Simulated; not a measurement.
# SiO2 under strain: 17O NMR of the central transition

Cell: a Materials Project structure (computed, not necessarily an observed phase), relaxed with PBE at fixed cell and then changed (xy engineering shear strain of -1 %, ions relaxed).

```
Si O
1.0
    -4.48078    4.48078    4.45849
     4.48078   -4.48078    4.45849
     4.43620    4.43620   -4.45849
Si O
6 12
Direct
  0.50142 0.74985 0.25159
  0.74985 0.50142 0.25159
  0.25010 0.75010 0.50000
  0.24983 0.49826 0.74841
  0.49826 0.24983 0.74841
  0.75010 0.25010 0.50000
  0.67531 0.38779 0.00000
  0.29258 0.61479 0.61434
  0.67824 0.00045 0.38566
  0.38779 0.67531 0.00000
  0.00045 0.67824 0.38566
  0.61479 0.29258 0.61434
  0.61708 0.61708 0.29796
  0.00046 0.38551 0.67844
  0.38551 0.00046 0.67844
  0.31912 0.31912 0.70204
  0.70707 0.32203 0.32156
  0.32203 0.70707 0.32156
```

Sites (sets of like atoms) are named by element and the number of their first atom in this list.

Level of theory: DFT, PBE, plane waves and PAW (field gradients read without the response of the frozen cores, which leaves them typically 4 to 6 % off), scalar-relativistic, 420 eV cutoff, Γ-centred 4×4×4 k-points, Fermi–Dirac smearing 0.02 eV.

17O has I = 5/2 and Q = -25.58 mb (Pyykkö 2018); at 18.8 T its Larmor frequency is ν₀ = 108.6 MHz. Only the quadrupole interaction is simulated: positions count from each site's isotropic chemical shift, and J coupling is left out, as are shift anisotropy and dipolar coupling, which fast spinning averages.

Problem. Simulate the second-order pattern (fast magic-angle spinning, Gaussian broadening 0.2 kHz) of site O13 (2 Si at 1.63 Å, angle 151°).

Solution. The calculation gives C_Q = -6.43 MHz and η = 0.12, so ν_Q = 0.965 MHz and the centre of gravity lies at -21.2 ppm (-2.30 kHz).

offset (kHz), height and a bar:
```
   -5.950          0 
   -5.706          4 #
   -5.463          6 ##
   -5.219          7 ##
   -4.975          7 ##
   -4.732          7 ##
   -4.488          8 ##
   -4.244          8 ##
   -4.001          9 ###
   -3.757         36 ###########
   -3.513         79 ########################
   -3.270         74 ######################
   -3.026         55 #################
   -2.782         50 ###############
   -2.539         47 ##############
   -2.295         47 ##############
   -2.051         48 ##############
   -1.808         51 ###############
   -1.564         57 #################
   -1.320         69 #####################
   -1.077        100 ##############################
   -0.833         81 ########################
   -0.589         26 ########
   -0.346          0
```

At O13 V_zz runs parallel to the line that joins its two neighbours (within 1°).

Time and hardware: the run behind this (18 atoms in its input) took 57 s of wall time on one thread of AMD EPYC 9R14 (Zen 4), with a peak memory of 0.76 GiB. The command was `dft run input.yaml --threads 1 --pin off --max-ram 3072MiB --backend cpu --events-out ev --progress --plain --runs-dir out`. The host was shared with other jobs. The program was a development build.
